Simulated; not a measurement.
The calculation used DFT PBE, scalar-relativistic, plane waves, PAW. All cells share a 420 eV cutoff and Γ-centred k meshes spaced at most about 0.3 Å⁻¹ (about 0.25 or finer for metals, 2π included). No spin polarisation.

These are static total energies at zero pressure.

Task: Which of these relaxed structures of Si₄Ni₃Pt is the lowest in energy?
A. Space group R3 (No. 146), trigonal, a = 6.561 Å, c = 8.003 Å. Around Si on a site of symmetry 1 lie 5 Ni at 2.36–2.58 Å, 2 Pt at 2.50–2.56 Å, 5 Si at 2.74–2.86 Å and 1 Si at 3.02 Å; Si on a site of symmetry 3 is surrounded by 6 Ni at 2.41–2.51 Å, 1 Pt at 2.55 Å, 3 Si at 2.74 Å and 3 Si at 3.02 Å; around Ni lie 7 Si at 2.36–2.58 Å, 2 Pt at 2.84–2.88 Å and 4 Ni at 2.85–2.88 Å; around Pt lie 7 Si at 2.50–2.56 Å and 6 Ni at 2.84–2.88 Å.
B. Space group Pmm2 (No. 25), orthorhombic, a = 3.360 Å, b = 6.189 Å, c = 4.819 Å. Si on a site of symmetry m is surrounded by 4 Ni at 2.35–2.47 Å, 2 Pt at 2.52 Å and 5 Si at 2.68–2.89 Å; Si on a site of symmetry mm2 has 6 Ni at 2.39–2.42 Å and 4 Si at 2.68 Å; Ni on a site of symmetry m is surrounded by 6 Si at 2.35–2.48 Å, 2 Ni at 2.73 Å and 2 Pt at 2.82 Å; Pt is surrounded by 6 Si at 2.39–2.52 Å and 4 Ni at 2.82 Å; 2 more sites not described.
C. Space group P4mm (No. 99), tetragonal, a = 4.576 Å, c = 4.819 Å. Si on a site of symmetry 2mm has 4 Ni at 2.33–2.49 Å, 2 Pt at 2.46 Å and 4 Si at 2.72–2.75 Å; around Si on a site of symmetry 4mm lie 2 Pt at 2.38–2.44 Å, 4 Ni at 2.42 Å and 4 Si at 2.75 Å; Ni on a site of symmetry 2mm has 6 Si at 2.33–2.49 Å, 2 Pt at 2.78 Å and 2 Ni at 2.78 Å; Pt is surrounded by 6 Si at 2.38–2.46 Å and 4 Ni at 2.78 Å; 2 more sites not described.

Result: B. The next of these, C, lies 10 meV/atom higher. Counting Si atoms around Ni and Pt (those within 1.25 times the shortest such distance or 1.15 times the sum of covalent radii): B has Ni 6, Pt 6; C has Ni 6, Pt 6; A has Ni 7, Pt 7. All come from invented guesses. Shaken at random and relaxed again, B came back. Shaken at random and relaxed again, C came back.

The k mesh leaves some 4 meV/atom of noise in the energy of each metallic cell. Spin–orbit coupling, which can matter for Pt, is left out. Cells without such a test can be saddle points. Some types were kept out of the candidates beforehand, so the set may lack a known form.
